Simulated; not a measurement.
**Ag3Sb: a short molecular-dynamics run**

A trajectory of Ag3Sb, a slab with 16 atoms that was not relaxed first: 20 steps of 1 fs under a Nosé-Hoover thermostat at 100 K.

Program: an electronic-structure code. Level of theory: DFT PBE, plane waves, PAW, scalar-relativistic, no spin polarisation. These are calculated values, not measurements.

### Step 1. The starting structure

The cell holds 16 atoms (Ag12Sb4): a = 4.568 Å, b = 5.083 Å, c = 21.319 Å, α = 90.00°, β = 90.00°, γ = 89.96°.

Structure file:

```xyz
16
Lattice="4.5684 0.0000 0.0000 0.0032 -5.0833 0.0000 0.0000 0.0000 21.3192" Properties=species:S:1:pos:R:3 pbc="T T T"
Sb    0.0701   -5.0800    0.5982
Sb    0.0147   -4.9729    3.6517
Sb    0.2167   -4.9666    6.7715
Sb    0.3124   -0.0110    9.5255
Ag    0.2041   -2.4865    2.1768
Ag    0.2724   -2.5041    5.1002
Ag    0.2329   -2.4914    8.1696
Ag    0.4334   -2.3860   11.0836
Ag    2.2865   -3.3432    0.6788
Ag    2.4187   -3.3296    3.6947
Ag    2.5281   -3.2262    6.5853
Ag    2.6366   -3.4613    9.5781
Ag    2.3243   -0.8089    2.1992
Ag    2.5545   -0.8946    5.2085
Ag    2.5599   -0.6462    8.0449
Ag    2.6664   -0.7985   11.1578
```

### Step 2. Dynamics

Contents of input.yaml:

```yaml
crystal:
  lattice:
    - [4.56838, 0.0, 0.0]
    - [0.00324, -5.083294, 0.0]
    - [0.0, 0.0, 21.31923]
  atoms:
    - { symbol: Sb, position: [0.014637, 0.999343, 0.02806] }
    - { symbol: Sb, position: [0.002533, 0.978278, 0.171285] }
    - { symbol: Sb, position: [0.046736, 0.977035, 0.317626] }
    - { symbol: Sb, position: [0.068382, 0.002169, 0.446801] }
    - { symbol: Ag, position: [0.044321, 0.48915, 0.102103] }
    - { symbol: Ag, position: [0.059278, 0.492613, 0.239231] }
    - { symbol: Ag, position: [0.050629, 0.490116, 0.383201] }
    - { symbol: Ag, position: [0.094534, 0.469378, 0.519889] }
    - { symbol: Ag, position: [0.500034, 0.65769, 0.031838] }
    - { symbol: Ag, position: [0.528976, 0.654999, 0.173304] }
    - { symbol: Ag, position: [0.552932, 0.634663, 0.308891] }
    - { symbol: Ag, position: [0.576652, 0.680909, 0.449269] }
    - { symbol: Ag, position: [0.508678, 0.159131, 0.103154] }
    - { symbol: Ag, position: [0.559047, 0.175992, 0.244312] }
    - { symbol: Ag, position: [0.560262, 0.127124, 0.377354] }
    - { symbol: Ag, position: [0.583557, 0.157091, 0.523367] }
kpoints:
  mp_grid: { grid: [3, 3, 1] }
magnetization:
  spin_polarized: false
scf:
  occupations: { method: fermi_dirac, width: 0.05 }
hamiltonian:
  pseudopotentials: { kind: paw }
  xc: pbe
basis:
  ecutwfc: 420
md:
  timestep: 1.0
  n_steps: 20
  ensemble: nvt_nose_hoover
  temperature: 100.0
  initial_velocities: maxwell_boltzmann
  seed: 314806
```

Command:

```sh
$ dft run input.yaml --threads 2 --pin off --max-ram 2560MiB --backend cpu --events-out ev --progress --plain --runs-dir out
```

What it wrote, shortened:

```text
Warning: md: disabling space-group detection — thermal motion breaks the input geometry's symmetry, so no spatial operation reduces the k-mesh or symmetrises the density; time reversal is kept, so that k and −k are solved as one point where they differ and the mesh holds both, and exact [...]
Warning: RAYON_NUM_THREADS=2 ignored (pool sized by the plan → 2); use --threads N
[...]
Pseudopotentials: kind: paw
Pseudopotential: Sb, paw, valence charge 15, recommended cutoff 420 eV (normal), Sb.paw
Pseudopotential: Ag, paw, valence charge 19, recommended cutoff 420 eV (normal), Ag.paw
Functional definition: PBE
[...]
Crystal: 16 atoms, lattice volume = 495.084 Å³
Basis set: ecut = 420 eV, 9761 PW (Γ), exchange–correlation on 64×72×288 points (8 copies of the dense FFT grid, shifted against one another)
Bands: 173, of which v1, the nominal top of the filled ones, is band 144 counted from 1 (143 counted from 0)
Symmetry: 1 space group operations
k-points: 5 of 9 (time reversal used)
[...]
SCF iter   1: F=—  HF=-117019.469874 eV  |F-HF|=—  |Δ(HF+E_count)|=         —  Δρ=2.85e-3  dr2=1.06e-1  ethr=1.77e-3  ⟨swp⟩=7.0  Hψ=3441  notcnv=0  defer=62
[...]
md step     0: t =     0.00 fs  T =   100.0 K  F+E_penalty+E_count = -117019.47398067 eV  E_kin = 0.193890 eV  conserved = -117019.28009067 eV  (11 SCF iters)
[...]
md step     5: t =     5.00 fs  T =    94.5 K  F+E_penalty+E_count = -117019.46321251 eV  E_kin = 0.183143 eV  conserved = -117019.28008485 eV  (3 SCF iters)
[...]
md step     6: t =     6.00 fs  T =    95.7 K  F+E_penalty+E_count = -117019.46556561 eV  E_kin = 0.185505 eV  conserved = -117019.28008498 eV  (3 SCF iters)
SCF iter   1: F=—  HF=-117019.469432 eV  |F-HF|=—  |Δ(HF+E_count)|=         —  Δρ=3.51e-6  dr2=6.46e-8  ethr=2.01e-10  ⟨swp⟩=2.4  Hψ=1673  notcnv=0  defer=26
```

### Step 3. The output, continued

The log, continued, shortened:

```text
[...]
SCF iter   2: F=-117019.469432 eV  HF=-117019.469432 eV  |F-HF|=8.34e-9  |Δ(HF+E_count)|=   1.16e-8  Δρ=1.39e-6  dr2=9.40e-9  ethr=5.56e-12  ⟨swp⟩=2.8  Hψ=3706  notcnv=0
[...]
md step     7: t =     7.00 fs  T =    97.7 K  F+E_penalty+E_count = -117019.46943210 eV  E_kin = 0.189382 eV  conserved = -117019.28008554 eV  (2 SCF iters)
[...]
md step    10: t =    10.00 fs  T =   108.3 K  F+E_penalty+E_count = -117019.48998991 eV  E_kin = 0.209970 eV  conserved = -117019.28008974 eV  (6 SCF iters)
[...]
md step    13: t =    13.00 fs  T =   125.5 K  F+E_penalty+E_count = -117019.52344980 eV  E_kin = 0.243424 eV  conserved = -117019.28009739 eV  (4 SCF iters)
[...]
md step    16: t =    16.00 fs  T =   148.8 K  F+E_penalty+E_count = -117019.56870708 eV  E_kin = 0.288547 eV  conserved = -117019.28010794 eV  (3 SCF iters)
[...]
SCF converged after 6 iterations
Free energy (F): -117019.644704 eV
[...]
E sigma→0 (E₀):  -117019.611566 eV
Entropy (-TS):   -0.066276 eV (-4.142 meV/atom)
Fermi energy:    8.322878 eV
[...]
--- Forces (eV/Å), atoms counted from 1 ---
  atom   1  Sb    -0.29256926     0.01583967    -0.61653814
  atom   2  Sb     0.77202240    -0.00312684    -0.34561822
  atom   3  Sb     0.34593544     0.20882940    -1.74943672
  atom   4  Sb     0.25880713     0.16018164     2.37616061
  atom   5  Ag    -0.85398534    -0.15552020    -0.59483861
  atom   6  Ag    -0.17791914     0.16699281     0.11092453
  atom   7  Ag     0.29494248     0.03741909     0.01014246
  atom   8  Ag    -0.42187390    -0.45825201     0.33255435
[...]
--- MD trajectory: 20 steps, t = 0.0 → 20.0 fs ---
  final state: T = 187.7 K   F+E_penalty+E_count = -117019.64470372 eV   E_kin = 0.363837 eV
  conserved energy: peak-to-peak 4.007e-5 eV (2.504e-6 eV/atom) over 20.0 fs
```

Run time: 5.2 min. Hardware: 2 threads of an Arm CPU, shared host; peak memory 1.4 GiB.

### Step 4. Frames and traces

One step in 2; energies are changes from step 0; msd is the mean square displacement from the start, the centre of mass held:

```
time (fs)  T (K)  potential energy change (meV/atom)  conserved energy change (meV/atom)  msd Sb (Å²)  msd Ag (Å²)
      0.0    100                                 0.0                                0.00        0.000        0.000
      2.0     95                                 0.5                                0.00        0.000        0.000
      4.0     94                                 0.7                                0.00        0.000        0.000
      6.0     96                                 0.5                                0.00        0.000        0.000
      8.0    100                                -0.1                                0.00        0.000        0.000
     10.0    108                                -1.0                                0.00        0.000        0.000
     12.0    119                                -2.3                                0.00        0.000        0.000
     14.0    133                                -4.0                                0.00        0.001        0.000
     16.0    149                                -5.9                                0.00        0.001        0.000
     18.0    167                                -8.2                                0.00        0.001        0.001
     20.0    188                               -10.7                                0.00        0.001        0.001
```

time (fs), T (K) and a bar:
```
      0.0        100 ##
      1.0         97 #
      2.0         95 
      3.0         94 
      4.0         94 
      5.0         94 
      6.0         96 #
      7.0         98 #
      8.0        100 ##
      9.0        104 ###
     10.0        108 #####
     11.0        113 ######
     12.0        119 ########
     13.0        126 ##########
     14.0        133 ############
     15.0        140 ###############
     16.0        149 ##################
     17.0        158 ####################
     18.0        167 #######################
     19.0        177 ###########################
     20.0        188 ##############################
```

### Step 5. Frames from the trajectory

Positions (Å) and forces (eV/Å):

```xyz
16
Lattice="4.568 0.000 0.000 0.003 -5.083 0.000 0.000 0.000 21.319" Properties=species:S:1:pos:R:3:forces:R:3 pbc="T T T" time_fs=3.0 T=94 dE=0.0109
Sb    0.073   -5.083    0.594   -0.264    0.009   -0.709
Sb    0.012   -4.975    3.646    0.764   -0.132   -0.545
Sb    0.218   -4.966    6.775    0.403    0.260   -1.967
Sb    0.311   -0.009    9.524    0.237    0.148    2.673
Ag    0.202   -2.486    2.179   -0.981   -0.148   -0.561
Ag    0.270   -2.503    5.103   -0.337    0.285    0.241
Ag    0.234   -2.490    8.168    0.356    0.067   -0.052
Ag    0.440   -2.384   11.082   -0.227   -0.425    0.308
Ag    2.281   -3.341    0.681    0.620   -0.027    0.025
Ag    2.418   -3.328    3.694    0.176    0.158   -0.313
Ag    2.527   -3.227    6.584   -0.031   -0.124    0.508
Ag    2.637   -3.459    9.578   -0.316    1.154    0.622
Ag    2.325   -0.811    2.202    0.431   -0.030   -0.313
Ag    2.556   -0.899    5.211   -0.563    0.389   -0.245
Ag    2.563   -0.646    8.045   -0.330   -1.323    0.155
Ag    2.665   -0.800   11.160    0.061   -0.262    0.173
16
Lattice="4.568 0.000 0.000 0.003 -5.083 0.000 0.000 0.000 21.319" Properties=species:S:1:pos:R:3:forces:R:3 pbc="T T T" time_fs=7.0 T=98 dE=0.0045
Sb    0.077   -5.087    0.587   -0.280    0.011   -0.687
Sb    0.009   -4.978    3.638    0.776   -0.103   -0.498
Sb    0.220   -4.964    6.777    0.405    0.260   -2.005
Sb    0.309   -0.005    9.524    0.254    0.146    2.680
Ag    0.198   -2.485    2.182   -0.974   -0.153   -0.568
Ag    0.266   -2.502    5.106   -0.302    0.258    0.215
Ag    0.236   -2.487    8.166    0.349    0.060   -0.041
Ag    0.448   -2.382   11.080   -0.271   -0.433    0.313
Ag    2.276   -3.339    0.683    0.640   -0.041    0.016
Ag    2.417   -3.325    3.693    0.154    0.131   -0.295
Ag    2.526   -3.227    6.582   -0.025   -0.153    0.526
Ag    2.637   -3.455    9.579   -0.303    1.126    0.603
Ag    2.326   -0.813    2.206    0.411   -0.016   -0.337
Ag    2.556   -0.905    5.213   -0.566    0.442   -0.258
Ag    2.567   -0.648    8.046   -0.365   -1.300    0.174
Ag    2.664   -0.803   11.163    0.098   -0.238    0.163
16
Lattice="4.568 0.000 0.000 0.003 -5.083 0.000 0.000 0.000 21.319" Properties=species:S:1:pos:R:3:forces:R:3 pbc="T T T" time_fs=10.0 T=108 dE=-0.0160
Sb    0.079   -5.090    0.581   -0.288    0.013   -0.670
Sb    0.007   -4.980    3.632    0.780   -0.081   -0.463
Sb    0.221   -4.962    6.777    0.401    0.255   -1.996
Sb    0.308   -0.002    9.527    0.262    0.147    2.652
Ag    0.195   -2.485    2.184   -0.959   -0.155   -0.573
Ag    0.263   -2.501    5.109   -0.275    0.238    0.194
Ag    0.237   -2.485    8.165    0.340    0.055   -0.032
Ag    0.454   -2.381   11.079   -0.305   -0.439    0.317
Ag    2.272   -3.337    0.685    0.649   -0.051    0.010
Ag    2.417   -3.324    3.691    0.135    0.112   -0.279
Ag    2.525   -3.228    6.581   -0.019   -0.174    0.536
Ag    2.636   -3.451    9.581   -0.288    1.094    0.583
Ag    2.327   -0.815    2.208    0.390   -0.007   -0.355
Ag    2.557   -0.908    5.215   -0.565    0.480   -0.268
Ag    2.569   -0.651    8.046   -0.382   -1.269    0.191
Ag    2.663   -0.805   11.166    0.124   -0.218    0.155
16
Lattice="4.568 0.000 0.000 0.003 -5.083 0.000 0.000 0.000 21.319" Properties=species:S:1:pos:R:3:forces:R:3 pbc="T T T" time_fs=13.0 T=126 dE=-0.0495
Sb    0.081   -5.093    0.575   -0.292    0.014   -0.654
Sb    0.006   -4.983    3.625    0.781   -0.057   -0.428
Sb    0.223   -4.961    6.775    0.391    0.246   -1.954
Sb    0.307    0.001    9.532    0.266    0.149    2.597
Ag    0.190   -2.485    2.185   -0.937   -0.156   -0.579
Ag    0.260   -2.500    5.112   -0.246    0.216    0.170
Ag    0.239   -2.483    8.164    0.330    0.050   -0.021
Ag    0.460   -2.380   11.078   -0.340   -0.445    0.322
Ag    2.269   -3.336    0.687    0.654   -0.060    0.004
Ag    2.417   -3.321    3.690    0.115    0.092   -0.262
Ag    2.524   -3.229    6.581   -0.013   -0.193    0.543
Ag    2.636   -3.446    9.583   -0.269    1.054    0.557
Ag    2.329   -0.817    2.210    0.365    0.001   -0.374
Ag    2.556   -0.912    5.216   -0.561    0.514   -0.278
Ag    2.572   -0.655    8.047   -0.392   -1.228    0.209
Ag    2.662   -0.808   11.169    0.150   -0.196    0.148
16
Lattice="4.568 0.000 0.000 0.003 -5.083 0.000 0.000 0.000 21.319" Properties=species:S:1:pos:R:3:forces:R:3 pbc="T T T" time_fs=17.0 T=158 dE=-0.1122
Sb    0.084   -5.097    0.566   -0.294    0.015   -0.633
Sb    0.006   -4.986    3.616    0.778   -0.026   -0.381
Sb    0.226   -4.958    6.771    0.369    0.227   -1.854
Sb    0.306    0.005    9.541    0.264    0.155    2.484
Ag    0.183   -2.485    2.186   -0.894   -0.156   -0.588
Ag    0.255   -2.498    5.116   -0.207    0.188    0.137
Ag    0.242   -2.480    8.162    0.311    0.043   -0.004
Ag    0.468   -2.379   11.077   -0.387   -0.453    0.328
Ag    2.265   -3.334    0.690    0.653   -0.073   -0.001
Ag    2.417   -3.319    3.688    0.086    0.067   -0.235
Ag    2.522   -3.230    6.581   -0.003   -0.217    0.549
Ag    2.635   -3.438    9.586   -0.238    0.989    0.515
Ag    2.332   -0.820    2.212    0.325    0.010   -0.400
Ag    2.555   -0.915    5.218   -0.552    0.555   -0.291
Ag    2.574   -0.661    8.048   -0.393   -1.157    0.234
Ag    2.661   -0.811   11.173    0.182   -0.166    0.140
16
Lattice="4.568 0.000 0.000 0.003 -5.083 0.000 0.000 0.000 21.319" Properties=species:S:1:pos:R:3:forces:R:3 pbc="T T T" time_fs=20.0 T=188 dE=-0.1707
Sb    0.086   -5.100    0.559   -0.293    0.016   -0.617
Sb    0.006   -4.988    3.608    0.772   -0.003   -0.346
Sb    0.229   -4.956    6.767    0.346    0.209   -1.749
Sb    0.306    0.008    9.550    0.259    0.160    2.376
Ag    0.177   -2.485    2.186   -0.854   -0.156   -0.595
Ag    0.251   -2.496    5.120   -0.178    0.167    0.111
Ag    0.245   -2.478    8.160    0.295    0.037    0.010
Ag    0.473   -2.379   11.077   -0.422   -0.458    0.333
Ag    2.263   -3.332    0.692    0.648   -0.082   -0.005
Ag    2.417   -3.316    3.686    0.063    0.049   -0.213
Ag    2.521   -3.232    6.582    0.005   -0.232    0.548
Ag    2.633   -3.431    9.589   -0.210    0.933    0.478
Ag    2.334   -0.822    2.214    0.290    0.015   -0.419
Ag    2.554   -0.918    5.219   -0.542    0.581   -0.300
Ag    2.575   -0.667    8.050   -0.384   -1.094    0.253
Ag    2.661   -0.814   11.176    0.204   -0.142    0.134
```

### Step 6. Summary of results

```
                              quantity                          value
                                length               20 steps of 1 fs
      temperature, first and last step                  100 and 188 K
              temperature, second half  mean 143 K, from 108 to 188 K
         potential energy, second half     -5 meV/atom from the start
largest change of the conserved energy                  0.00 meV/atom
 mean square displacement, second half          Sb 0.001, Ag 0.000 Å²
```

In words: Against a set 100 K the second half averages 143 K, going from 108 to 188 K over that half; the potential energy of that half lies 5 meV/atom under the start, so the atoms have moved to lower-lying arrangements, and the energy set free heats the cell. The conserved energy strays from its start by at most 0.00 meV/atom, under 0.1 % of the mean kinetic energy, which is good for a step of 1 fs. No atom gets farther than 0.05 Å from its start, with the drift of the whole removed, against a typical distance of 2.7 Å between sites at the start. 20 fs on 16 atoms is far too short and small for converged averages.
